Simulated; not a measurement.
Bulk crystal (YbSn) after relaxation:

```cif
data_structure
_symmetry_space_group_name_H-M 'P 1'
_symmetry_Int_Tables_number 1
_cell_length_a 3.4758
_cell_length_b 3.4758
_cell_length_c 4.4764
_cell_angle_alpha 90.000
_cell_angle_beta 90.000
_cell_angle_gamma 90.000
_cell_volume 54.08
loop_
_atom_site_label
_atom_site_type_symbol
_atom_site_fract_x
_atom_site_fract_y
_atom_site_fract_z
_atom_site_occupancy
Yb1 Yb 0.00000 0.00000 0.00000 1
Sn1 Sn 0.50000 0.50000 0.50000 1
```

Miller indices refer to the conventional cell of P4/mmm (No. 123), a = 3.476 Å, b = 3.476 Å, c = 4.476 Å, α = 90.00°, β = 90.00°, γ = 90.00°.

The (101) slab of 4 planes, 8.2 Å thick with 15 Å of vacuum as cut; outer planes YbSn (top) and YbSn (bottom).

Theory: DFT PBE, scalar-relativistic, plane waves, PAW. Cutoff 420 eV; k points 10×6×1 on the computed 8-atom cell (Γ-centred); Gaussian smearing, width 0.10 eV; no spin polarisation. The cell repeats along c with a dipole correction in the vacuum.

Results for the relaxed slab:

```
Surface energy (mean of both faces) : 0.64 J/m²
Work function                       : 3.66 eV
```

Relaxation lowers the energy by 0.008 J/m² a face; the largest move is 0.051 Å.

```tsv
plane (bottom to top)	atoms	spacing to next, bulk (Å)	relaxed (Å)	change (%)	rumpling (Å)
1	YbSn	2.745	2.773	+1.0	0.043
2	YbSn	2.745	2.720	-0.9	0.027
3	YbSn	2.745	2.773	+1.0	0.027
4	YbSn				0.043
```

Slabs this thin can still miss converged surface energies by a few hundredths of a J/m² and work functions by about a tenth of an eV.

Spin-orbit coupling is left out, which matters for the bands of heavy elements. Without a Hubbard U the f levels lie too near the Fermi level, so gaps, band edges and the localisation of f electrons are unreliable. The CuAu structure is a prototype's; whether YbSn takes it wasn't checked.

γ = (E_slab − N·E_bulk)/2A = 1.572 eV / (2 × 19.70 Å²) = 39.9 meV/Å² = 0.64 J/m², with N = 8 atoms. The top plane, flat in the bulk, buckles with Sn 0.04 Å above Yb.

The (101) surface of YbSn stays close to a plain bulk cut: relaxation recovers only 0.008 of the 0.64 J/m², so the energy is almost entirely the cost of broken bonds. That modest cost fits a soft metal in which ytterbium contributes few bonding electrons. Every plane holds both elements in equal number, so there is no alternating stack of charged layers to drive a large reconstruction.

The slight buckling, with Sn outermost, probably reflects charge transfer from electropositive Yb to Sn, as the larger Yb atom would be expected to sit higher on size alone. The work function of 3.66 eV lies between those of the two elements, as expected for a surface exposing both.

The outer spacings expand by 1.0 %, whereas many simple metal surfaces contract. Both faces share the single inner spacing, so this small expansion may partly come from their interaction through the thin slab. With no other orientation computed, nothing follows about which facets a crystal would show.

Wall time of the runs, where recorded: PBE cell relaxation (2 atoms), 12 s; PBE single point (2 runs, 2 to 8 atoms), 3.5 to 37 s each; PBE relaxation (8 atoms), 1.8 min. They ran on 2 threads of AMD EPYC 9R45 (Zen 5). Launch command: `dft run input.yaml --threads 2 --pin off --max-ram 5632MiB --backend cpu --events-out ev --progress --plain --runs-dir out`. Each time covers all that its run computed. The hosts were shared, and the program was a development build.
